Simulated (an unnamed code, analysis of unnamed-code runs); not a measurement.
# N on an O site in ZnO: charge-transition level, PBE, part 2 of 3

How near does this set-up come to the measured charge-transition level? Subject: N on an O site in ZnO. Set-up: PBE, 72-site cell, PBE lattice, 420 eV, k: the single point 1/4 1/4 1/4 then 2x2x2 shifted 0.5 0.5 0.5, started with the impurity moved along one bond. The model is a cell of 72 host atoms with 1 O taken out and 1 N put in. The level is the Fermi energy at which two charge states have equal formation energy, after a correction for the images of the charge. A local or semilocal functional is the cheapest first rung.

unnamed code; PBE, 72-site cell, PBE lattice, 420 eV, k: the single point 1/4 1/4 1/4 then 2x2x2 shifted 0.5 0.5 0.5, started with the impurity moved along one bond.

So far: Starting point; Relaxation, charge 0.

**3. Relaxation, charge −1**

Level of this step: plane-wave PAW DFT, PBE; relaxation of all atoms of a defect supercell (unnamed code).

The input displaces the atoms at random before the relaxation, so that it can leave a symmetric saddle if there is one.

Input file relax1/input.yaml:

```yaml
relax:
  f_tol: 0.02
  max_steps: 80
  random_displacement: { amplitude: 0.02, seed: 938 }
crystal:
  lattice:
    - [9.83855991, 0.0, 0.0]
    - [-4.91927996, 8.52044282, 0.0]
    - [0.0, 0.0, 10.58650211]
  atoms:
    - { symbol: Zn, position: [0.111111111, 0.222222222, 0.249983552] }
    - { symbol: Zn, position: [0.222222222, 0.111111111, -1.6448e-05] }
    - { symbol: O, position: [0.222222222, 0.111111111, 0.189521448] }
    - { symbol: O, position: [0.111111111, 0.222222222, 0.439521448] }
    - { symbol: Zn, position: [0.111111111, 0.222222222, 0.749983552] }
    - { symbol: Zn, position: [0.222222222, 0.111111111, 0.499983552] }
    - { symbol: O, position: [0.222222222, 0.111111111, 0.689521448] }
    - { symbol: O, position: [0.111111111, 0.222222222, 0.939521448] }
    - { symbol: Zn, position: [0.111111111, 0.555555556, 0.249983552] }
    - { symbol: Zn, position: [0.222222222, 0.444444444, -1.6448e-05] }
    - { symbol: O, position: [0.222222222, 0.444444444, 0.189521448] }
    - { symbol: O, position: [0.111111111, 0.555555556, 0.439521448] }
    - { symbol: Zn, position: [0.111111111, 0.555555556, 0.749983552] }
    - { symbol: Zn, position: [0.222222222, 0.444444444, 0.499983552] }
    - { symbol: O, position: [0.222222222, 0.444444444, 0.689521448] }
    - { symbol: O, position: [0.111111111, 0.555555556, 0.939521448] }
    - { symbol: Zn, position: [0.111111111, 0.888888889, 0.249983552] }
    - { symbol: Zn, position: [0.222222222, 0.777777778, -1.6448e-05] }
    - { symbol: O, position: [0.222222222, 0.777777778, 0.189521448] }
    - { symbol: O, position: [0.111111111, 0.888888889, 0.439521448] }
    - { symbol: Zn, position: [0.111111111, 0.888888889, 0.749983552] }
    - { symbol: Zn, position: [0.222222222, 0.777777778, 0.499983552] }
    - { symbol: O, position: [0.222222222, 0.777777778, 0.689521448] }
    - { symbol: O, position: [0.111111111, 0.888888889, 0.939521448] }
    - { symbol: Zn, position: [0.444444444, 0.222222222, 0.249983552] }
    - { symbol: Zn, position: [0.555555556, 0.111111111, -1.6448e-05] }
    - { symbol: O, position: [0.555555556, 0.111111111, 0.189521448] }
    - { symbol: O, position: [0.444444444, 0.222222222, 0.439521448] }
    - { symbol: Zn, position: [0.444444444, 0.222222222, 0.749983552] }
    - { symbol: Zn, position: [0.555555556, 0.111111111, 0.499983552] }
    - { symbol: O, position: [0.555555556, 0.111111111, 0.689521448] }
    - { symbol: O, position: [0.444444444, 0.222222222, 0.939521448] }
    - { symbol: Zn, position: [0.444444444, 0.555555556, 0.249983552] }
    - { symbol: Zn, position: [0.555555556, 0.444444444, -1.6448e-05] }
    - { symbol: O, position: [0.555555556, 0.444444444, 0.189521448] }
    - { symbol: "N", position: [0.444444444, 0.555555556, 0.453690434] }
    - { symbol: Zn, position: [0.444444444, 0.555555556, 0.749983552] }
    - { symbol: Zn, position: [0.555555556, 0.444444444, 0.499983552] }
    - { symbol: O, position: [0.555555556, 0.444444444, 0.689521448] }
    - { symbol: O, position: [0.444444444, 0.555555556, 0.939521448] }
    - { symbol: Zn, position: [0.444444444, 0.888888889, 0.249983552] }
    - { symbol: Zn, position: [0.555555556, 0.777777778, -1.6448e-05] }
    - { symbol: O, position: [0.555555556, 0.777777778, 0.189521448] }
    - { symbol: O, position: [0.444444444, 0.888888889, 0.439521448] }
    - { symbol: Zn, position: [0.444444444, 0.888888889, 0.749983552] }
    - { symbol: Zn, position: [0.555555556, 0.777777778, 0.499983552] }
    - { symbol: O, position: [0.555555556, 0.777777778, 0.689521448] }
    - { symbol: O, position: [0.444444444, 0.888888889, 0.939521448] }
    - { symbol: Zn, position: [0.777777778, 0.222222222, 0.249983552] }
    - { symbol: Zn, position: [0.888888889, 0.111111111, -1.6448e-05] }
    - { symbol: O, position: [0.888888889, 0.111111111, 0.189521448] }
    - { symbol: O, position: [0.777777778, 0.222222222, 0.439521448] }
    - { symbol: Zn, position: [0.777777778, 0.222222222, 0.749983552] }
    - { symbol: Zn, position: [0.888888889, 0.111111111, 0.499983552] }
    - { symbol: O, position: [0.888888889, 0.111111111, 0.689521448] }
    - { symbol: O, position: [0.777777778, 0.222222222, 0.939521448] }
    - { symbol: Zn, position: [0.777777778, 0.555555556, 0.249983552] }
    - { symbol: Zn, position: [0.888888889, 0.444444444, -1.6448e-05] }
    - { symbol: O, position: [0.888888889, 0.444444444, 0.189521448] }
    - { symbol: O, position: [0.777777778, 0.555555556, 0.439521448] }
    - { symbol: Zn, position: [0.777777778, 0.555555556, 0.749983552] }
    - { symbol: Zn, position: [0.888888889, 0.444444444, 0.499983552] }
    - { symbol: O, position: [0.888888889, 0.444444444, 0.689521448] }
    - { symbol: O, position: [0.777777778, 0.555555556, 0.939521448] }
    - { symbol: Zn, position: [0.777777778, 0.888888889, 0.249983552] }
    - { symbol: Zn, position: [0.888888889, 0.777777778, -1.6448e-05] }
    - { symbol: O, position: [0.888888889, 0.777777778, 0.189521448] }
    - { symbol: O, position: [0.777777778, 0.888888889, 0.439521448] }
    - { symbol: Zn, position: [0.777777778, 0.888888889, 0.749983552] }
    - { symbol: Zn, position: [0.888888889, 0.777777778, 0.499983552] }
    - { symbol: O, position: [0.888888889, 0.777777778, 0.689521448] }
    - { symbol: O, position: [0.777777778, 0.888888889, 0.939521448] }
  host:
    repeats: [3, 3, 2]
    atoms:
      - { symbol: Zn, position: [0.333333333, 0.666666667, 0.499967103] }
      - { symbol: Zn, position: [0.666666667, 0.333333333, -3.2897e-05] }
      - { symbol: O, position: [0.666666667, 0.333333333, 0.379042897] }
      - { symbol: O, position: [0.333333333, 0.666666667, 0.879042897] }
total_charge: -1
basis:
  ecutwfc: 420
  xc_grid: 2
hamiltonian:
  xc: pbe
kpoints:
  mp_grid: { grid: [1, 1, 1], shift: [0.25, 0.25, 0.25] }
scf:
  occupations: { method: fermi_dirac, width: 0.01 }
  max_iter: 120
output:
  forces: true
  charged_corrections:
    epsilon: [5.21, 5.21, 5.27]
    static_epsilon: [10.56, 10.56, 11.59]
    defect_position: [0.444444, 0.555556, 0.439521]
checkpoint:
  write: "../relax1.run"
  compress: false
  write_wavefunctions: true
  write_every: 100000
```

Launch:

```console
> dft run input.yaml --threads 4 --pin off --max-ram 14131MiB --backend cpu --events-out ev --progress --plain --runs-dir out
```

Numbers of over 12 decimals in the logs are rounded to 6 here.

The program printed:

```text
[...]
Crystal: 72 atoms, lattice volume = 887.455 Å³
Basis set: ecut = 420 eV, 17351 PW (Γ), exchange–correlation on 144×144×144 points (8 copies of the dense FFT grid, shifted against one another)
Bands: 396, of which v1, the nominal top of the filled ones, is band 324 counted from 1 (323 counted from 0)
Symmetry: 1 space group operations
k-points: 1
[...]
SCF iter   1: F=—  HF=-139733.971475 eV  |F-HF|=—  |Δ(HF+E_count)|=         —  Δρ=8.37e-3  dr2=5.88e-1  ethr=1.77e-3  ⟨swp⟩=6.0  Hψ=1400  notcnv=0  defer=8
[...]
SCF iter   8: F=-139733.828957 eV  HF=-139733.828958 eV  |F-HF|=9.69e-7  |Δ(HF+E_count)|=   2.13e-5  Δρ=2.56e-5  dr2=6.75e-6  ethr=1.54e-9  ⟨swp⟩=2.0  Hψ=1343  notcnv=0
SCF 1 converged in 8 iterations: F = -139733.828957 eV  dr2 = 6.75e-6
[...]
--- Relaxed structure (8 steps of the walk, 6 accepted, 0 SCFs on fresh bases) ---
  F+E_penalty+E_count = -139734.53872612 eV   max|allowed force component| = 3.019e-3 eV/Å
  atoms:
    - { symbol: Zn, position: [0.112279, 0.225137, 0.251510] }
    - { symbol: Zn, position: [0.222604, 0.111177, 0.001290] }
    [... 8 atoms left out ...]
    - { symbol: O, position: [0.221014, 0.444331, 0.185725] }
    [... 2 atoms left out ...]
    - { symbol: Zn, position: [0.231160, 0.448913, 0.498281] }
    - { symbol: O, position: [0.219325, 0.443448, 0.692170] }
    [... 17 atoms left out ...]
    - { symbol: Zn, position: [0.444375, 0.556252, 0.257276] }
    [... 2 atoms left out ...]
    - { symbol: N, position: [0.444834, 0.555270, 0.439693] }
    [... 1 atom left out ...]
    - { symbol: Zn, position: [0.551715, 0.448349, 0.497787] }
    - { symbol: O, position: [0.556908, 0.443331, 0.692035] }
    [... 3 atoms left out ...]
    - { symbol: O, position: [0.556158, 0.779463, 0.185580] }
    [... 2 atoms left out ...]
    - { symbol: Zn, position: [0.551220, 0.769102, 0.498044] }
    - { symbol: O, position: [0.556697, 0.780750, 0.692008] }
    [... 25 atoms left out ...]
[key lines of the parts left out:]
SCF converged after 7 iterations
Free energy (F): -139734.538726 eV
Fermi energy:    7.989251 eV
```

Elapsed: 68 s, on 4 threads of Intel Xeon 6975P-C (Granite Rapids), shared host; peak memory 2.3 GiB.

Relaxation path:

| step | energy less that of the first step (eV) | largest force component (eV/Å) |
| --- | --- | --- |
| 1 | 0.0000 | 1.9963 |
| 2 | -0.4808 | 1.2701 |
| 3 | -0.7038 | 0.1223 |
| 4 | -0.7037 | 0.3552 |
| 5 | -0.7039 | 0.1215 |
| 6 | -0.7035 | 0.3596 |
| 7 | -0.7091 | 0.0278 |
| 8 | -0.7098 | 0.0030 |

Relaxation steps 4, 6 were tried and not accepted.

The atoms that moved most (Å, from the sites as typed, ahead of the random displacement):

| atom | dx | dy | dz | length |
| --- | --- | --- | --- | --- |
| N36 | 0.005 | -0.004 | -0.149 | 0.149 |
| Zn46 | 0.000 | -0.075 | -0.022 | 0.078 |
| Zn14 | 0.066 | 0.037 | -0.019 | 0.078 |
| Zn33 | -0.004 | 0.004 | 0.076 | 0.076 |
| Zn38 | -0.057 | 0.032 | -0.024 | 0.070 |
| Zn37 | -0.002 | 0.001 | -0.056 | 0.056 |
| O43 | -0.002 | 0.013 | -0.043 | 0.045 |
| O11 | -0.011 | -0.002 | -0.041 | 0.043 |

Neighbours of N36 at the end:

| atom | distance (Å) |
| --- | --- |
| Zn38 | 1.923 |
| Zn14 | 1.923 |
| Zn46 | 1.924 |
| Zn33 | 1.931 |
| Zn37 | 3.230 |
| O39 | 3.283 |
| O35 | 3.290 |
| O47 | 3.290 |
| O15 | 3.292 |
| O4 | 3.296 |
| O11 | 3.296 |
| O68 | 3.297 |
| O28 | 3.299 |
| O60 | 3.299 |
| O43 | 3.299 |
| O12 | 3.303 |

This step gave:

```
free energy : -139734.5387 eV
```

The relaxation ends 9.9 meV an atom lower than the displaced start, with a largest force component of 0.0030 eV/Å.

**4. Single point, charge 0**

The relaxed structure is kept, and the final numbers are taken at the final level and k-points.

This step: plane-wave PAW DFT, PBE; single point of a defect supercell.

Input file point0/input.yaml:

```yaml
crystal:
  lattice:
    - [9.83855991, 0.0, 0.0]
    - [-4.91927996, 8.52044282, 0.0]
    - [0.0, 0.0, 10.58650211]
  atoms:
    - { symbol: Zn, position: [0.111553939, 0.223478226, 0.251142967] }
    - { symbol: Zn, position: [0.222323621, 0.111218003, 0.000557797] }
    - { symbol: O, position: [0.222379426, 0.111303283, 0.190244474] }
    - { symbol: O, position: [0.108888906, 0.221201824, 0.440531415] }
    - { symbol: Zn, position: [0.109883532, 0.222506149, 0.7506843] }
    - { symbol: Zn, position: [0.221167949, 0.111691423, 0.499606481] }
    - { symbol: O, position: [0.2212431, 0.111558111, 0.689389065] }
    - { symbol: O, position: [0.11105616, 0.221909515, 0.940353751] }
    - { symbol: Zn, position: [0.112870228, 0.554739004, 0.250434926] }
    - { symbol: Zn, position: [0.223213436, 0.444707802, -0.000232688] }
    - { symbol: O, position: [0.224312196, 0.444823928, 0.18880357] }
    - { symbol: O, position: [0.110739296, 0.554475515, 0.440518725] }
    - { symbol: Zn, position: [0.109937015, 0.556205731, 0.750575839] }
    - { symbol: Zn, position: [0.228122852, 0.446441541, 0.499991358] }
    - { symbol: O, position: [0.219023155, 0.443748399, 0.69150599] }
    - { symbol: O, position: [0.111347901, 0.555902281, 0.940326047] }
    - { symbol: Zn, position: [0.111449451, 0.889020422, 0.250361268] }
    - { symbol: Zn, position: [0.222473089, 0.777757665, 0.001030141] }
    - { symbol: O, position: [0.222729613, 0.777567653, 0.190863969] }
    - { symbol: O, position: [0.112044746, 0.888758117, 0.440110383] }
    - { symbol: Zn, position: [0.110785813, 0.889529099, 0.750295588] }
    - { symbol: Zn, position: [0.22288705, 0.777219739, 0.500101022] }
    - { symbol: O, position: [0.221800837, 0.778402905, 0.689862398] }
    - { symbol: O, position: [0.111534082, 0.888969086, 0.940089417] }
    - { symbol: Zn, position: [0.444804822, 0.222202755, 0.249220642] }
    - { symbol: Zn, position: [0.555487545, 0.110925488, 0.000531638] }
    - { symbol: O, position: [0.555344791, 0.110005005, 0.190366455] }
    - { symbol: O, position: [0.44481042, 0.222870016, 0.439542985] }
    - { symbol: Zn, position: [0.442846303, 0.222931975, 0.749387178] }
    - { symbol: Zn, position: [0.555698302, 0.110465548, 0.500496838] }
    - { symbol: O, position: [0.554763881, 0.112507662, 0.689705826] }
    - { symbol: O, position: [0.444242386, 0.22168407, 0.938624817] }
    - { symbol: Zn, position: [0.447800174, 0.552440582, 0.254845661] }
    - { symbol: Zn, position: [0.555855663, 0.444457516, -0.002369648] }
    - { symbol: O, position: [0.557399101, 0.442862284, 0.185994097] }
    - { symbol: "N", position: [0.443575068, 0.556461681, 0.439460842] }
    - { symbol: Zn, position: [0.442409885, 0.557273125, 0.74820017] }
    - { symbol: Zn, position: [0.556013496, 0.445377592, 0.498394424] }
    - { symbol: O, position: [0.554620342, 0.44558058, 0.687576884] }
    - { symbol: O, position: [0.444709206, 0.555495017, 0.937897738] }
    - { symbol: Zn, position: [0.445411438, 0.88723127, 0.250509286] }
    - { symbol: Zn, position: [0.555560212, 0.77679593, -0.000225113] }
    - { symbol: O, position: [0.555343819, 0.775757107, 0.18901779] }
    - { symbol: O, position: [0.445886206, 0.888867505, 0.440575498] }
    - { symbol: Zn, position: [0.443787851, 0.890069577, 0.750796499] }
    - { symbol: Zn, position: [0.554385743, 0.771809519, 0.500889671] }
    - { symbol: O, position: [0.556405363, 0.781087744, 0.691895941] }
    - { symbol: O, position: [0.444512942, 0.889004889, 0.940540941] }
    - { symbol: Zn, position: [0.777993154, 0.22241126, 0.250135868] }
    - { symbol: Zn, position: [0.889137995, 0.111214228, 0.000877104] }
    - { symbol: O, position: [0.888974252, 0.111242206, 0.190313584] }
    - { symbol: O, position: [0.776959666, 0.222829822, 0.439919166] }
    - { symbol: Zn, position: [0.776867351, 0.223147113, 0.750919321] }
    - { symbol: Zn, position: [0.888418139, 0.111725874, 0.50116606] }
    - { symbol: O, position: [0.8878025, 0.112202467, 0.690752166] }
    - { symbol: O, position: [0.777639231, 0.222467885, 0.940443415] }
    - { symbol: Zn, position: [0.778337792, 0.555651187, 0.249102828] }
    - { symbol: Zn, position: [0.889348346, 0.44479856, 0.000357046] }
    - { symbol: O, position: [0.890078721, 0.444682415, 0.190191512] }
    - { symbol: O, position: [0.778136879, 0.55587036, 0.439327141] }
    - { symbol: Zn, position: [0.777371478, 0.557472232, 0.749459913] }
    - { symbol: Zn, position: [0.889354268, 0.444243831, 0.500568829] }
    - { symbol: O, position: [0.887406349, 0.445104395, 0.689736511] }
    - { symbol: O, position: [0.778619246, 0.55620525, 0.938662449] }
    - { symbol: Zn, position: [0.777054627, 0.888908123, 0.251269829] }
    - { symbol: Zn, position: [0.889318408, 0.778048395, 0.000564904] }
    - { symbol: O, position: [0.889164027, 0.778098157, 0.190269435] }
    - { symbol: O, position: [0.779012751, 0.891142165, 0.44055177] }
    - { symbol: Zn, position: [0.777829203, 0.890237043, 0.750904971] }
    - { symbol: Zn, position: [0.889093705, 0.779237605, 0.499585171] }
    - { symbol: O, position: [0.888785088, 0.779038839, 0.689353202] }
    - { symbol: O, position: [0.778309315, 0.889167538, 0.940549567] }
  host:
    repeats: [3, 3, 2]
    atoms:
      - { symbol: Zn, position: [0.333333333, 0.666666667, 0.499967103] }
      - { symbol: Zn, position: [0.666666667, 0.333333333, -3.2897e-05] }
      - { symbol: O, position: [0.666666667, 0.333333333, 0.379042897] }
      - { symbol: O, position: [0.333333333, 0.666666667, 0.879042897] }
basis:
  ecutwfc: 420
  xc_grid: 2
hamiltonian:
  xc: pbe
kpoints:
  mp_grid: { grid: [2, 2, 2], shift: [0.5, 0.5, 0.5] }
magnetization:
  spin_polarized: true
  initial_magnetization: 1
  spin_locking: { lock_magnetization: hard }
scf:
  occupations: { method: fermi_dirac, width: 0.01 }
  max_iter: 120
output:
  forces: true
  charged_corrections:
    epsilon: [5.21, 5.21, 5.27]
    static_epsilon: [10.56, 10.56, 11.59]
    defect_position: [0.444444, 0.555556, 0.439521]
  eigenvalues: true
checkpoint:
  read: "../relax0.run"
  write: "../point0.run"
  compress: false
  write_wavefunctions: true
  write_every: 100000
```

The program printed:

```text
[...]
Crystal: 72 atoms, lattice volume = 887.455 Å³
Basis set: ecut = 420 eV, 17351 PW (Γ), exchange–correlation on 144×144×144 points (8 copies of the dense FFT grid, shifted against one another)
Bands: 396, of which v1, the nominal top of the filled ones, is band 324 counted from 1 (323 counted from 0)
Symmetry: 1 space group operations
[...]
k-points: 4 of 8 (time reversal used)
[...]
Stability of the state it starts from, as read at its close in the collinear treatment: not read negative (Ritz values of 1 − χ₀K, real part plus size of imaginary part, from 0.54 to 2.0, by its mixing steps under no symmetry); [...]
Starting moments: Σ|m| = 1 μB on 72 of 72 sites; this step starts from the density that it was given
[...]
--- Forces (eV/Å), atoms counted from 1 ---
  atom   1  Zn     0.01970720     0.01522163    -0.07422465
  atom   2  Zn     0.01240112     0.00531236     0.00158312
  [... 8 atoms left out ...]
  atom  11  O     -0.01976152    -0.05173663    -0.04631942
  [... 2 atoms left out ...]
  atom  14  Zn    -0.08985171     0.09316895     0.00955901
  [... 18 atoms left out ...]
  atom  33  Zn    -0.08187191     0.02782782     0.07084941
  [... 2 atoms left out ...]
  atom  36  N      0.23025753    -0.14173427    -0.00210706
  atom  37  Zn     0.07933410    -0.03542940    -0.00844709
  atom  38  Zn    -0.21877716     0.15816846    -0.09102656
  atom  39  O      0.03904514    -0.01833020     0.14852276
  [... 3 atoms left out ...]
  atom  43  O      0.04558729     0.02557123    -0.01945679
  atom  44  O      0.01800894     0.00911604     0.00191155
  [... 1 atom left out ...]
  atom  46  Zn    -0.10444106     0.03674905     0.05008732
  [... 26 atoms left out ...]
  max |Σ_I F_I| component: 2.35e-5 eV/Å
--- Band table (eV; the first three rows and the last of 8) ---
[...]
[... further k-points left out ...]
[key lines of the parts left out:]
SCF converged after 15 iterations
Magnetization: 1.0000 μB (324.0000 up, 323.0000 down)
Free energy (F): -139740.928730 eV
Fermi energy:    6.890223 (↑ 7.531049, ↓ 6.890223) eV
```

The job ended after 2.3 min (4 threads; peak memory 6.7 GiB).

Read from the output:

```
free energy                           : -139740.9287 eV
smearing term TS                      : 0.005185 eV
total moment                          : 1 μB
integral of the absolute spin density : 1.109 μB
spin contamination                    : 0.003343
```

(Continued in part 3 of 3.)

[Logs are printed without paths, hosts, clocks, repeated set-up lines and the standing remarks that a program may print on its own settings, such as how far it seeks lower states.]

[Hosts, paths, dates, database ids (printed as entryN), source tags and the programs' standing remarks are cut or masked in the printed files.]

[For some hosts the program warned that the k-mesh of the response run may be too coarse for force constants and the static dielectric constant; such warnings are not shown here.]
